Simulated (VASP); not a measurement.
A run of VASP 6.6.1 is set up as follows.

Contents of INCAR:

```
PREC     = Accurate       # precision mode
ENCUT    = 600            # plane-wave cutoff, eV
EDIFF    = 1E-7           # SCF threshold, eV
ISMEAR   = 0              # smearing method
SIGMA    = 0.1            # smearing width, eV
LREAL    = False          # projectors in reciprocal space
LASPH    = True           # aspherical terms in the spheres
NELM     = 60             # most SCF steps
ALGO     = Fast           # electronic algorithm
ISIF     = 3              # what is computed and relaxed
LWAVE    = False          # write WAVECAR
LCHARG   = False          # write CHGCAR
GGA      = PE             # functional
IBRION   = 2              # ionic algorithm
NSW      = 90             # ionic steps
EDIFFG   = -0.04          # ionic threshold
```

KPOINTS

```
regular mesh
0
Gamma
  4 4 4
```

The input POSCAR:

```
ZrH6
1.0
    3.8707293200      0.0000000000      0.0000000000
    0.0000000000      3.8707293200      0.0000000000
    0.0000000000      0.0000000000      3.8707293200
Zr H
1 6
Direct
    0.5000000000      0.5000000000      0.5000000000
    0.0000000000      0.0000000000      0.6992950400
    0.0000000000      0.0000000000      0.3007049600
    0.0000000000      0.6992950400      0.0000000000
    0.0000000000      0.3007049600      0.0000000000
    0.3007049600      0.0000000000      0.0000000000
    0.6992950400      0.0000000000      0.0000000000
```

Potentials or basis: VASP PAW PBE potentials, release 64 (Zr_sv, H).

Run with:

```console
$ cat potpaw_PBE.64/Zr_sv/POTCAR potpaw_PBE.64/H/POTCAR > POTCAR
$ mpirun -np 1 vasp_std > vasp.out
```

Task: Predict the relaxed cell.

Result: a = 3.368 Å, b = 3.368 Å, c = 3.368 Å, α = 90.00°, β = 90.00°, γ = 90.00°.

Task: Estimate the space group after relaxing (to 0.05 Å).

Result: Pm-3m (No. 221).

Task: Predict the relaxed volume.

Result: 5.46 Å³/atom.

Task: Predict the band gap on the k mesh.

Result: None (metal or under the smearing width).

Forces on the atoms (eV/Å):
```
Zr   0.000  0.000  0.000
H    0.000  0.000 -0.012
H    0.000  0.000  0.012
H    0.000 -0.012  0.000
H    0.000  0.012  0.000
H    0.012  0.000  0.000
H   -0.012  0.000  0.000
```

Caveat: the k mesh is coarse (spacing up to 0.41 Å⁻¹), so the values aren't converged; the volume moved by over 15 % at a fixed basis, so the end points are rough.

Time and hardware: the PBE cell relaxation behind this (7 atoms in its input) took 1.9 min of wall time on one MPI rank of AMD EPYC 9R45 (Zen 5). The host was shared with other jobs.
